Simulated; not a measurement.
**Structure optimisation: molybdenum, beta-Sn type**

These are results of DFT, revPBE, plane waves (420 eV) with PAW, scalar-relativistic, not measurements. The PAW files were generated under PBE, with cores re-solved for the functional.

k-point mesh 13×13×9, Fermi-Dirac smearing 0.1 eV, no spin polarisation. Cell and atoms relax.

Starting structure:

```yaml
crystal:
  lattice:
    - [-2.4655682571, 2.4655682571, 1.3462002684]
    - [2.4655682571, -2.4655682571, 1.3462002684]
    - [2.4655682571, 2.4655682571, -1.3462002684]
  atoms:
    - { symbol: Mo, position: [0.0, 0.0, 0.0] }
    - { symbol: Mo, position: [0.75, 0.25, 0.5] }
hamiltonian:
  xc: revpbe
  pseudopotentials:
    kind: paw
    paw:
      Mo: "pseudopotentials/Mo.paw"
basis:
  ecutwfc: 420
  fft_grid_basis: typed
kpoints:
  mp_grid: { grid: [13, 13, 9], shift: [0, 0, 0] }
magnetization:
  spin_polarized: false
scf:
  occupations: { method: fermi_dirac, width: 0.1 }
relax:
  max_steps: 60
  f_tol: 0.01
  cell: {}
output:
  write_density: true
  write_potential: true
  elf: true
  volumetric_format: npy
```

Question: What cell does the relaxation end in?

Answer: Fddd with a = 2.662 Å, b = 5.444 Å, c = 8.963 Å; 16.24 Å³ per atom against 16.37 at the start (-0.8 %).

The cell has left the beta-Sn structure type; it ends in Fddd.

Question: How much energy does the relaxation gain?

Answer: 627.6 meV per atom.

Path of the relaxation (the plane waves are chosen anew near the end, which can shift the energy a little):

```json
{"step": "0", "E − E(final) (meV/atom)": "627.65", "V (Å³/atom)": "16.367", "P (GPa)": "9.41", "max force (eV/Å)": "0.004"}
{"step": "1", "E − E(final) (meV/atom)": "618.11", "V (Å³/atom)": "17.856", "P (GPa)": "-8.04", "max force (eV/Å)": "0.001"}
{"step": "2", "E − E(final) (meV/atom)": "597.79", "V (Å³/atom)": "17.185", "P (GPa)": "-1.23", "max force (eV/Å)": "0.002"}
{"step": "3", "E − E(final) (meV/atom)": "594.89", "V (Å³/atom)": "17.053", "P (GPa)": "0.25", "max force (eV/Å)": "0.003"}
{"step": "4", "E − E(final) (meV/atom)": "530.47", "V (Å³/atom)": "16.922", "P (GPa)": "0.97", "max force (eV/Å)": "0.004"}
{"step": "5", "E − E(final) (meV/atom)": "382.62", "V (Å³/atom)": "16.726", "P (GPa)": "1.24", "max force (eV/Å)": "0.004"}
{"step": "6", "E − E(final) (meV/atom)": "192.56", "V (Å³/atom)": "16.529", "P (GPa)": "0.25", "max force (eV/Å)": "0.002"}
{"step": "7", "E − E(final) (meV/atom)": "66.07", "V (Å³/atom)": "16.137", "P (GPa)": "2.56", "max force (eV/Å)": "0.002"}
{"step": "8", "E − E(final) (meV/atom)": "32.44", "V (Å³/atom)": "16.151", "P (GPa)": "-0.40", "max force (eV/Å)": "0.199"}
{"step": "9", "E − E(final) (meV/atom)": "27.49", "V (Å³/atom)": "16.108", "P (GPa)": "0.33", "max force (eV/Å)": "0.046"}
{"step": "10", "E − E(final) (meV/atom)": "27.04", "V (Å³/atom)": "16.136", "P (GPa)": "-0.10", "max force (eV/Å)": "0.000"}
{"step": "11", "E − E(final) (meV/atom)": "27.04", "V (Å³/atom)": "16.129", "P (GPa)": "0.00", "max force (eV/Å)": "0.000"}
{"step": "12", "E − E(final) (meV/atom)": "4.57", "V (Å³/atom)": "16.129", "P (GPa)": "1.95", "max force (eV/Å)": "0.000"}
{"step": "13", "E − E(final) (meV/atom)": "0.37", "V (Å³/atom)": "16.221", "P (GPa)": "0.32", "max force (eV/Å)": "0.001"}
{"step": "14", "E − E(final) (meV/atom)": "0.04", "V (Å³/atom)": "16.238", "P (GPa)": "-0.01", "max force (eV/Å)": "0.000"}
{"step": "15", "E − E(final) (meV/atom)": "0.03", "V (Å³/atom)": "16.238", "P (GPa)": "0.00", "max force (eV/Å)": "0.000"}
{"step": "16", "E − E(final) (meV/atom)": "0.00", "V (Å³/atom)": "16.238", "P (GPa)": "0.00", "max force (eV/Å)": "0.000"}
```

The k-point mesh keeps fewer symmetry operations than the starting structure has, so the cell can leave it.

Time and hardware: the revPBE relaxation behind this (2 atoms in its input) took 84 s of wall time on 2 threads (processor not recorded). The program was a development build.
